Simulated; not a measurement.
BeCd2S2: competing structures

The calculation used DFT PBE, scalar-relativistic, plane waves, PAW. Settings: cutoff 420 eV, Γ-centred meshes spaced at most about 0.3 Å⁻¹, and about 0.25 Å⁻¹ or finer for metals (2π included), Gaussian smearing. No spin polarisation.

Formation energies are uncorrected and refer to the elements' standard structures at the same level.

Temperature and zero-point effects are left out. The comparison covers the computed candidates alone. Weakly bound directions are ill-defined at this level, which has no dispersion term (P6_3/mmc, P-6m2, P6/mmm), and this can change margins and order among such cells. Kohn–Sham gaps at this level usually fall short of measured ones. The reference form of S is held partly by dispersion forces, which this level lacks.

Invented guesses were relaxed alike, and ends that match in structure were merged. ΔE counts from the first row. Coordination counts S atoms around Be and Cd (those within 1.25 times the shortest such distance or 1.15 times the sum of covalent radii; a plus sign parts nearer from farther groups; the shortest distance is added where it is long for a bond; a slash parts the counts of unlike sites). The ends were matched against large subsets of the Crystallography Open Database and the Materials Project, so a missing match doesn't prove that a structure is unreported.

| # | reached from | type and space group | atoms | Å³/atom | coordination | ΔE (meV/atom) | gap on mesh (eV) | in databases |
| --- | --- | --- | --- | --- | --- | --- | --- | --- |
| 1 | Tm2NiAs2 type (P6_3/mmc) | P6_3/mmc (No. 194) | 10 | 26.1 | Be 3, Cd 3 | 0 | 0.00 | no match |
| 2 | Sr2ZnAs2 type (P-6m2) | P-6m2 (No. 187) | 5 | 26.1 | Be 3, Cd 3 | 16 | 0.00 | no match |
| 3 | random cell | P4/mmm (No. 123) | 5 | 19.3 | Be 2, Cd 8 from 3.0 Å/8 from 3.3 Å | 116 | 0.00 | no match |
| 4 | random cell | P6/mmm (No. 191) | 5 | 85.7 | Be 2, Cd 1 | 237 | 2.57 | no match |
| 5 | random cell | P4mm (No. 99) | 5 | 23.7 | Be 1, Cd 2+2 | 256 | 0.00 | no match |
| 6 | CeMg2Si2 type (P4/mmm) | P4/mmm (No. 123) | 5 | 19.3 | Be 8+16 from 4.5 Å, Cd 4 from 3.2 Å | 650 | 0.00 | no match |
| 7 | CeSi2Ir2 type (I4/mmm) | I4/mmm (No. 139) | 5 | 22.3 | Be 8 from 3.7 Å, Cd 4 | 765 | 0.00 | no match |

The lowest: Space group P6_3/mmc (No. 194), hexagonal, a = 3.541 Å, c = 24.039 Å. Be has 3 S at 2.04 Å; Cd has 3 S at 2.69 Å; S on a site of symmetry -3m has 6 Cd at 2.69 Å; S on a site of symmetry -6m2 is surrounded by 3 Be at 2.04 Å. Its energy over the elements is −0.18 eV/atom. It lies below the elements, which doesn't yet make it stable against other compounds or structures. An observed structure of this formula, if there is one, may be missing.

```cif
data_structure
_symmetry_space_group_name_H-M 'P6_3/mmc'
_symmetry_Int_Tables_number 194
_cell_length_a 3.5411
_cell_length_b 3.5411
_cell_length_c 24.0388
_cell_angle_alpha 90.000
_cell_angle_beta 90.000
_cell_angle_gamma 120.000
_cell_volume 261.04
loop_
_atom_site_label
_atom_site_type_symbol
_atom_site_symmetry_multiplicity
_atom_site_Wyckoff_symbol
_atom_site_fract_x
_atom_site_fract_y
_atom_site_fract_z
_atom_site_occupancy
Be1 Be 2 b 0.00000 0.00000 0.25000 1
Cd1 Cd 4 f 0.33333 0.66667 0.57282 1
S1 S 2 a 0.00000 0.00000 0.00000 1
S2 S 2 c 0.33333 0.66667 0.25000 1
```

The second: Space group P-6m2 (No. 187), hexagonal, a = 3.534 Å, c = 12.060 Å. Around Be lie 3 S at 2.04 Å; Cd has 3 S at 2.70 Å; S on its first site has 6 Cd at 2.70 Å; around S on its second site lie 3 Be at 2.04 Å. Counting S atoms around Be and Cd, the first and the second both have Be 3, Cd 3. Cells relaxed within their symmetry can be saddle points. Some structure types and database cells were kept out of the candidates from the start, so a known form may be missing.
